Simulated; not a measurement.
## Trial structures of Hf2ZrC3: starts and ends

All numbers below come from an electronic-structure code, DFT PBE, scalar-relativistic, plane waves, PAW. All cells share a 420 eV cutoff and Γ-centred k meshes spaced at most about 0.3 Å⁻¹ (about 0.25 or finer for metals, 2π included). Collinear spin in cells that started with moments and kept them past the coarse steps, no spin elsewhere.

Each guess was relaxed in cell and atoms at zero pressure, within the symmetry of its start. These are static total energies at zero pressure. Coordination counts C atoms around Hf and Zr (those within 1.25 times the shortest such distance or 1.15 times the sum of covalent radii, 1.27 where that leaves under three; a plus sign parts nearer from farther groups; the shortest distance is added where it exceeds 1.18 times the sum of covalent radii; a slash parts the counts of unlike sites).

```tsv
guess	made from	start group	V start (Å³/atom)	end group	V end (Å³/atom)	coordination at the end	gap on mesh (eV)	largest moment (μB)	E over the lowest end (meV/atom)
1	Zr2CoMo3 type	R-3m	16.8	R-3m	15.6	Hf 3, Zr 6	0	-	0
2	RbAu3Se2 type	P-3m1	16.7	P6/mmm	14.4	Hf 6, Zr 12 from 3.2 Å	0	-	141
3	random cell	P-6m2	17.3	?	?	?	?	?	?
4	random cell	P6/mmm	19.1	P6/mmm	15.8	Hf 6, Zr 12+12 from 4.8 Å	0	0.3	997
```

Guess 3 as it starts:

```cif
data_structure
_symmetry_space_group_name_H-M 'P-6m2'
_symmetry_Int_Tables_number 187
_cell_length_a 4.4150
_cell_length_b 4.4150
_cell_length_c 6.1359
_cell_angle_alpha 90.000
_cell_angle_beta 90.000
_cell_angle_gamma 120.000
_cell_volume 103.58
loop_
_atom_site_label
_atom_site_type_symbol
_atom_site_symmetry_multiplicity
_atom_site_Wyckoff_symbol
_atom_site_fract_x
_atom_site_fract_y
_atom_site_fract_z
_atom_site_occupancy
Zr1 Zr 1 b 0.00000 0.00000 0.50000 1
Hf1 Hf 1 e 0.66667 0.33333 0.00000 1
Hf2 Hf 1 f 0.66667 0.33333 0.50000 1
C1 C 2 g 0.00000 0.00000 0.80418 1
C2 C 1 d 0.33333 0.66667 0.50000 1
```

Task: Predict the end of this guess and its energy over the lowest end.

Result: It ends in space group P-6m2 (No. 187), with a = 4.291 Å, c = 5.884 Å, 15.6 Å³/atom and no gap, without spin. It lies 0.79 eV/atom over the lowest end, above guess 2 and below guess 4. Counting C atoms around Hf and Zr, this end has Hf 3/6, Zr 5 and the lowest (guess 1) has Hf 3, Zr 6. This end holds C–C pairs (shortest 1.34 Å); in the lowest (guess 1) the shortest C–C distance is 2.94 Å.

```cif
data_structure
_symmetry_space_group_name_H-M 'P-6m2'
_symmetry_Int_Tables_number 187
_cell_length_a 4.2907
_cell_length_b 4.2907
_cell_length_c 5.8844
_cell_angle_alpha 90.000
_cell_angle_beta 90.000
_cell_angle_gamma 120.000
_cell_volume 93.82
loop_
_atom_site_label
_atom_site_type_symbol
_atom_site_symmetry_multiplicity
_atom_site_Wyckoff_symbol
_atom_site_fract_x
_atom_site_fract_y
_atom_site_fract_z
_atom_site_occupancy
Zr1 Zr 1 b 0.00000 0.00000 0.50000 1
Hf1 Hf 1 e 0.66667 0.33333 0.00000 1
Hf2 Hf 1 f 0.66667 0.33333 0.50000 1
C1 C 2 g 0.00000 0.00000 0.88654 1
C2 C 1 d 0.33333 0.66667 0.50000 1
```

Formation energies are uncorrected and refer to the elements' standard structures at the same level.

Task: Is the lowest end bound against the elements?

Result: No: its formation energy is +0.19 eV/atom. It can't be a ground state, since the elements alone are lower.

These runs have no spin–orbit coupling, which can matter for Hf. The reference form of C is held partly by dispersion forces, which this level lacks. Another magnetic order may lie lower. Cells relaxed within their symmetry can be saddle points. A lower structure may well exist outside this small set. Some candidate types were left out of the draw beforehand, so a known form may be missing.

Timing: 4 of the runs behind this (PBE cell relaxation; inputs of 6 atoms) took 3 to 5.4 min of wall time each, on one thread of Intel Xeon at 2.5 GHz (Skylake/Cascade Lake). Launch command: `dft run input.yaml --threads 1 --pin off --max-ram 2560MiB --backend cpu --events-out ev --progress --plain --runs-dir out`. The hosts were shared, and the program was a development build.
